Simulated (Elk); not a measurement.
# ThSi2: Fourier components of the all-electron density

```
CELL_PARAMETERS angstrom
4.12727 0.00000 0.00000
-2.06364 3.57432 0.00000
0.00000 0.00000 4.16199
ATOMIC_POSITIONS crystal
Th 0.00000 0.00000 0.00000
Si 0.66667 0.33333 0.50000
Si 0.33333 0.66667 0.50000
```

Atoms are numbered in the order listed.

The cell was built from the prototype and relaxed in the same program, and has space group P6/mmm; it needn't be a known or the stable phase.

Spin–orbit coupling is left out, though it moves levels of the heavy atoms by tenths of an eV or more.

Level of theory: DFT, PBE, all-electron APW+lo, Dirac cores, scalar-relativistic bands in Elk 11.2.3 with local patches.

The runs use a Γ-centred 8×8×7 k mesh, Fermi–Dirac smearing of 0.0272 eV, R·Kmax = 8 on the mean sphere radius, lmax = 10, no spin polarisation; local orbitals for empty d or f shells were added to the species files; no run of a second program bears this one out, and levels, gaps and moments can depend on Elk's basis and start.

|F| is in electrons for the cell listed above (3 atoms), for atoms at rest (no thermal factor, no anomalous dispersion); h k l refer to that cell's reciprocal vectors, one member of each set of equal d and |F|.

| h k l | count | d (Å) | sin θ/λ (1/Å) | F modulus (e) |
| --- | --- | --- | --- | --- |
| 0 0 1 | 2 | 4.1620 | 0.120 | 58.70 |
| 0 1 0 | 6 | 3.5743 | 0.140 | 69.14 |
| 1 -1 1 | 12 | 2.7116 | 0.184 | ? |
| 0 0 2 | 2 | 2.0810 | 0.240 | 89.42 |
| 1 1 0 | 6 | 2.0636 | 0.242 | 89.33 |
| 1 -2 1 | 12 | 1.8488 | 0.270 | 52.27 |
| 0 1 2 | 12 | 1.7984 | 0.278 | ? |
| 2 -2 0 | 6 | 1.7872 | 0.280 | 60.17 |
| 0 2 1 | 12 | 1.6422 | 0.304 | 74.71 |
| 2 -1 -2 | 12 | 1.4653 | 0.341 | 79.52 |
| 0 0 3 | 2 | 1.3873 | 0.360 | ? |
| 0 2 2 | 12 | 1.3558 | 0.369 | 54.68 |
| 1 -3 0 | 12 | 1.3510 | 0.370 | 54.53 |
| 1 -1 3 | 12 | 1.2933 | 0.387 | 68.30 |
| 2 -3 -1 | 24 | 1.2850 | 0.389 | 68.13 |
| 3 0 0 | 6 | 1.1914 | 0.420 | 72.91 |
| 2 -1 -3 | 12 | 1.1513 | 0.434 | 44.31 |
| 3 0 -1 | 12 | 1.1454 | 0.437 | 44.18 |
| 1 2 -2 | 24 | 1.1331 | 0.441 | 50.80 |
| 2 -2 3 | 12 | 1.0959 | 0.456 | 63.39 |

**Question.** Fill in the row 1 -1 1.

**Answer.** |F| = 86.28 e.

**Question.** Fill in the row 0 0 3.

**Answer.** |F| = 47.54 e.

**Question.** Fill in the row 0 1 2.

**Answer.** |F| = 60.27 e.

**Question.** What is F(000)?

**Answer.** The number of electrons in the cell, 118.

Time and hardware: the Elk run behind this (3 atoms in its input) took 1.9 min on one thread of AMD EPYC 7R43 (Zen 3). Launch command: `OMP_NUM_THREADS=1 elk`. The host was shared with other jobs.
